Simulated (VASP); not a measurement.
Write the native input for VASP 6.6.1 that does the following.

```yaml
Task: single point
Functional: PBE
Potentials_or_basis: VASP PAW PBE potentials, release 64 (W_sv, S)
Cutoff: 520 eV
k_mesh: 2 × 2 × 1
Occupations: fermi-dirac, width 0.05 eV
Spin: no spin polarisation
Dipole_correction: no
Further_INCAR_settings: ALGO = Fast; EDIFF = 1e-07; NBANDS = 64
```

The structure of WS2 lies in POSCAR:

```
WS2
1.0
    6.3600000000      0.0000000000      0.0000000000
   -3.1800000000      5.5079220000      0.0000000000
    0.0000000000      0.0000000000     14.1500000000
W S
4 8
Direct
   -0.0358460587      0.0702261216      0.1820848057
   -0.0393875538      0.5455959616      0.1886643110
    0.4734580889      0.0527966809      0.1866431095
    0.5015317176      0.5588495988      0.1975547703
    0.2856160527      0.1744396526      0.2988763251
    0.2906072133      0.2322836090      0.0778657244
    0.3098249738      0.7284235325      0.2933851590
    0.2950229522      0.7306748353      0.0783674912
    0.7839813022      0.2165789566      0.3047773852
    0.8344650147      0.2539614759      0.0684805654
    0.8194639412      0.7022612158      0.3069399293
    0.7990335028      0.7238846156      0.0787349823
```

The cell was built by a generator and needn't be a form met in nature.

The input as run:

INCAR

```
SYSTEM = WS2
ALGO     = Fast           ! electronic algorithm
EDIFF    = 1E-7           ! SCF threshold, eV
ENCUT    = 520            ! plane-wave cutoff, eV
GGA      = PE             ! functional
ISIF     = 2              ! what is computed and relaxed
ISMEAR   = -1             ! smearing method
LASPH    = .TRUE.         ! aspherical terms in the spheres
LCHARG   = .TRUE.         ! write CHGCAR
LELF     = .TRUE.         ! ELF
LREAL    = .FALSE.        ! projectors in reciprocal space
LVHAR    = .TRUE.       
LWAVE    = .FALSE.        ! write WAVECAR
NBANDS   = 64             ! bands
NELM     = 100            ! most SCF steps
PREC     = Accurate       ! precision mode
SIGMA    = 0.05           ! smearing width, eV
```

KPOINTS

```
k-points
0
G
  2 2 1
  0 0 0
```

Potentials or basis: VASP PAW PBE potentials, release 64 (W_sv, S).

Launch:

```sh
$ cat potpaw_PBE.64/W_sv/POTCAR potpaw_PBE.64/S/POTCAR > POTCAR
$ mpirun -np 1 vasp_std > vasp.out
```

It gave:

```
Largest force          : 4.330 eV/Å
Band gap on the k mesh : 1.36 eV, indirect (least direct gap 1.52 eV)
```

Caveat: the k mesh is coarse (spacing up to 0.57 Å⁻¹), so the values aren't converged; spin-orbit coupling is left out, which moves the levels of the heavy elements.

Run time: 6.2 min on 1 thread of Intel(R) Xeon(R) Platinum 8175M CPU @ 2.50GHz (Skylake/Cascade Lake), on a shared host, peak memory 0.57 GiB.
